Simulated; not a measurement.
## Ta5Si3: Coordination and ¹⁸¹Ta quadrupole coupling

Cell: a COD entry, its atoms then relaxed with PBE in this cell.

```
CELL_PARAMETERS angstrom
-3.25850 3.25850 5.93650
3.25850 -3.25850 5.93650
3.25850 3.25850 -5.93650
ATOMIC_POSITIONS crystal
Ta 0.81498 0.31498 0.82926
Ta 0.31498 0.48571 0.50000
Ta 0.48571 0.98571 0.17074
Ta 0.98571 0.81498 0.50000
Ta 0.68502 0.51429 0.50000
Ta 0.18502 0.68502 0.17074
Ta 0.01429 0.18502 0.50000
Ta 0.51429 0.01429 0.82926
Ta 0.00000 0.00000 0.00000
Ta 0.50000 0.50000 0.00000
Si 0.25000 0.25000 0.00000
Si 0.75000 0.75000 0.00000
Si 0.86988 0.36988 0.23977
Si 0.36988 0.13012 0.50000
Si 0.13012 0.63012 0.76023
Si 0.63012 0.86988 0.50000
```

Sites (sets of like atoms) are named by element and the number of their first atom in this list.

All values are calculated (DFT, PBE, plane waves and PAW, with spin–orbit coupling, 420 eV cutoff, Γ-centred 8×8×8 k-points, Fermi–Dirac smearing 0.05 eV), not measured.

Q(¹⁸¹Ta) = 3170 mb.

Question: Order the Ta environments from the weakest to the strongest quadrupole coupling.
A. Ta1: 5 Si at 2.60–2.71 Å, 6 Ta at 2.84–3.19 Å; also 5 Ta at 3.44–3.57 Å
B. Ta9: 6 Si at 2.56–2.97 Å, 8 Ta at 3.02 Å

Answer: A (732 MHz, η = 0.77), B (976 MHz, η = 0.00).

An axis of threefold or higher order runs through Ta9, so V_zz lies along it and η is zero.

With no gap above 0.1 eV, as in a metal, the gradients converge slowly in k; expect changes of a tenth or more on a denser mesh. With these PAW files V_zz is typically within 2 to 3 % of all-electron values, but misses above 10 % occur on Ta.

Timing: the run behind this (16 atoms in its input) needed 3.1 min of wall time on 4 threads of Intel Xeon Platinum 8488C (Sapphire Rapids), with a peak memory of 5.4 GiB. Launch command: `dft run input.yaml --threads 4 --pin off --max-ram 8192MiB --backend cpu --events-out ev --progress --plain --runs-dir out`. The host was shared, so the time is rough. The program was a development build.
